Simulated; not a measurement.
All numbers below come from an electronic-structure code, DFT PBE, scalar-relativistic, plane waves, PAW. Several structures of V₃Se₄F were relaxed, and the powder pattern of one of them was computed from 10° to 70° in 2θ (λ = 1.5406 Å; lines under 1 % are left out).

Cu Kα1 powder pattern (kinematic, no thermal factors).
```tsv
2θ (°)	relative intensity
16.61	2
25.02	7
30.63	100
33.57	6
36.06	8
42.32	2
42.66	40
45.05	53
51.34	1
52.22	5
55.46	18
57.34	8
58.20	13
59.01	2
63.52	3
63.77	11
66.96	4
```

Question: Which structure gives it?
1. Space group P4/mmm (No. 123), tetragonal, a = 3.087 Å, c = 12.747 Å. Around V on a site of symmetry 4mm lie 4 Se at 2.58 Å, 4 Se at 2.76 Å, 5 V at 3.09–3.22 Å and 1 F at 3.16 Å; Se on its first site is surrounded by 4 V at 2.58 Å, 4 F at 2.82 Å and 5 Se at 3.06–3.09 Å; F is surrounded by 8 Se at 2.82 Å, 4 F at 3.09 Å and 2 V at 3.16 Å (long contacts); 2 more sites not described.
2. Space group P-3m1 (No. 164), trigonal, a = 4.022 Å, c = 10.669 Å. V on a site of symmetry -3m has 6 Se at 2.67 Å and 2 V at 3.12 Å; Se on its first site has 3 V at 2.67 Å and 3 V at 2.94 Å; F has 2 V at 2.21 Å and 6 Se at 2.77 Å; 2 more sites not described.
3. Space group P-43m (No. 215), cubic, a = 5.439 Å. V is surrounded by 4 Se at 2.50 Å and 2 F at 2.72 Å; Se is surrounded by 3 V at 2.50 Å and 1 F at 2.71 Å; F has 4 Se at 2.71 Å and 6 V at 2.72 Å.

Answer: 2. Its strongest line, at 2θ = 30.63°, has d = λ/(2 sin θ) = 2.916 Å and is the (1 0 2) reflection of the conventional P-3m1 cell with a = 4.022 Å, c = 10.669 Å. The others have their strongest lines at 40.7° (1); 28.4° (3).

The cells needn't be stable.
